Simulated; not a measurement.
**CsCd2: a bulk modulus from differences**

The structure comes from a generated guess, relaxed at this level; another structure or a mixture of phases may lie lower.

All numbers below come from DFT PBE, scalar-relativistic, plane waves, PAW. Settings of the last relaxation (3-atom cell): 420 eV, 12×12×8 k points, Gaussian smearing of 0.10 eV, no spin polarisation.

```
Cs Cd
1.0
     5.20049    0.00000    0.00000
    -2.60025    4.50376    0.00000
     0.00000    0.00000    5.61561
Cs Cd
1 2
Direct
  0.00000 0.00000 0.00000
  0.33333 0.66667 0.50000
  0.66667 0.33333 0.50000
```

The cell was set to several volumes, with shape and atoms relaxed at each where symmetry leaves them free. Pressure is positive in compression, and energies count from the lowest row. No row has a gap on its mesh.

| row | V (Å³/atom) | P (GPa) | ΔE (meV/atom) |
| --- | --- | --- | --- |
| 1 | 38.581 | 1.76 | 26.4 |
| 2 | 39.897 | ? | ? |
| 3 | 41.212 | 0.76 | 5.9 |
| 4 | 42.527 | 0.38 | 1.5 |
| 5 | 43.843 | 0.01 | 0.0 |
| 6 | 45.158 | -0.29 | 1.2 |
| 7 | 46.473 | -0.54 | 4.7 |
| 8 | 48.227 | -0.77 | 11.7 |

Question: Find B = −V·ΔP/ΔV from rows 4 and 6 and from rows 1 and 3, and from the two its slope B′ and its value B0 at zero pressure.

Answer: Rows 4 and 6 give −(42.527 + 45.158)/2 × (-0.29 − (0.38))/(45.158 − 42.527) = 11.2 GPa at a mean pressure of 0.05 GPa. Rows 1 and 3 give −(38.581 + 41.212)/2 × (0.76 − (1.76))/(41.212 − 38.581) = 15.2 GPa at a mean pressure of 1.26 GPa. So B′ = (15.2 − 11.2)/(1.26 − (0.05)) = 3.31 and B0 = 11.2 − 3.31 × (0.05) = 11.0 GPa. A third-order Birch–Murnaghan fit to all the energies gives B0 = 10.4 GPa and B′ = 4.7.

Question: Estimate the pressure and energy of row 2.

Answer: From row 5, V0 = 43.843 × (1 + (0.01)/11.0) = 43.883 Å³/atom. Murnaghan's form P = (B0/B′)·[(V0/V)^B′ − 1] gives (11.0/3.31) × [(43.883/39.897)^3.31 − 1] = 1.23 GPa; the computed pressure is 1.23 GPa, so the estimate is off by 0.00 GPa. The work of compression from row 3, with the mean of the two pressures, gives ΔE = 5.9 + (1.23 + 0.76)/2 × (41.212 − 39.897)/160.2 × 1000 = 14.1 meV/atom (1 eV/Å³ = 160.2 GPa); the computed value is 14.1 meV/atom.

All volumes keep the k mesh of the relaxed cell. A later test with randomly moved atoms came back to the same energy, though modes that don't fit the test's cell weren't probed.

Wall times with 3 atoms in the input, where recorded: PBE cell relaxation (2 runs), 67 s to 2.5 min each; PBE fixed-volume relaxation (7 runs), 74 s to 3.1 min each. They ran on one thread of AMD EPYC (Zen 3). Launch command: `dft run input.yaml --threads 1 --pin off --max-ram 2560MiB --backend cpu --events-out ev --progress --plain --runs-dir out`. Each time covers all that its run computed. The hosts were shared, so the times are rough. The program was a development build.
